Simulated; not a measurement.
# ⁷³Ge nuclear quadrupole resonance in Ti₆Ge₅ under strain

Cell: a diffraction structure from the COD, relaxed with PBE at fixed cell and then changed (z compressed by 2 %, ions relaxed).

```cif
data_structure
_symmetry_space_group_name_H-M 'P 1'
_symmetry_Int_Tables_number 1
_cell_length_a 9.6913
_cell_length_b 9.6913
_cell_length_c 9.6913
_cell_angle_alpha 131.544
_cell_angle_beta 58.454
_cell_angle_gamma 149.315
_cell_volume 344.99
loop_
_atom_site_label
_atom_site_type_symbol
_atom_site_fract_x
_atom_site_fract_y
_atom_site_fract_z
_atom_site_occupancy
Ti1 Ti 0.14158 0.11313 0.25471 1
Ti2 Ti 0.85842 0.88687 0.74529 1
Ti3 Ti 0.64158 0.38687 0.02844 1
Ti4 Ti 0.35842 0.61313 0.97156 1
Ti5 Ti 0.43664 0.24182 0.67846 1
Ti6 Ti 0.56336 0.75818 0.32154 1
Ti7 Ti 0.93664 0.25818 0.19482 1
Ti8 Ti 0.06336 0.74182 0.80518 1
Ti9 Ti 0.05873 0.75000 0.30873 1
Ti10 Ti 0.44127 0.75000 0.69127 1
Ti11 Ti 0.94127 0.25000 0.69127 1
Ti12 Ti 0.55873 0.25000 0.30873 1
Ge13 Ge 0.28906 0.29943 0.58848 1
Ge14 Ge 0.71094 0.70057 0.41152 1
Ge15 Ge 0.78906 0.20057 0.98963 1
Ge16 Ge 0.21094 0.79943 0.01037 1
Ge17 Ge 0.06733 0.40206 0.46938 1
Ge18 Ge 0.93267 0.59794 0.53062 1
Ge19 Ge 0.56733 0.09794 0.66527 1
Ge20 Ge 0.43267 0.90206 0.33473 1
Ge21 Ge 0.75000 0.75000 0.00000 1
Ge22 Ge 0.25000 0.25000 0.00000 1
```

Sites (sets of like atoms) are named by element and the number of their first atom in this list.

All values are calculated (DFT, PBE, plane waves and PAW, scalar-relativistic, 420 eV cutoff, Γ-centred 8×8×8 k-points, Fermi–Dirac smearing 0.05 eV), not measured.

⁷³Ge: I = 9/2, Q = -196.0 mb (year-2017 value). Static lattice, zero field.

Problem. Predict the zero-field ⁷³Ge lines of each site.

Solution. For I = 9/2 and η = 0 the lines are |C_Q|/24 times 1, 2, 3 and 4; η shifts the lowest up most. At large η the states mix, and weaker lines appear at sums of the main ones; lines under 5 % of the strongest are left out.

```json
{"site": "Ge13", "atoms": "13, 14, 15, 16", "V_zz (10²¹ V/m²)": "-11.15", "C_Q (MHz)": "52.8", "η": "0.50", "line frequencies (MHz)": "4.11, 4.92, 6.27, 8.63, 9.02"}
{"site": "Ge17", "atoms": "17, 18, 19, 20", "V_zz (10²¹ V/m²)": "-10.73", "C_Q (MHz)": "50.8", "η": "0.02", "line frequencies (MHz)": "2.13, 4.23, 6.36, 8.47"}
{"site": "Ge21", "atoms": "21, 22", "V_zz (10²¹ V/m²)": "-9.79", "C_Q (MHz)": "46.4", "η": "0.89", "line frequencies (MHz)": "4.44, 4.96, 6.51, 7.22, 9.40"}
```

At Ge17 V_zz points along its shortest bond, to Ti (within 10°).

With no gap above 0.1 eV, as in a metal, the gradients converge slowly in k; expect changes of a tenth or more on a denser mesh.

Timing: a run of the calculation behind this (22 atoms in its input) took 6.7 min on 4 threads of Arm Neoverse V1, with a peak memory of 4.8 GiB. Command: `dft run input.yaml --threads 4 --pin off --max-ram 8192MiB --backend cpu --events-out ev --progress --plain --runs-dir out`. The host was shared, and the program was a development build.
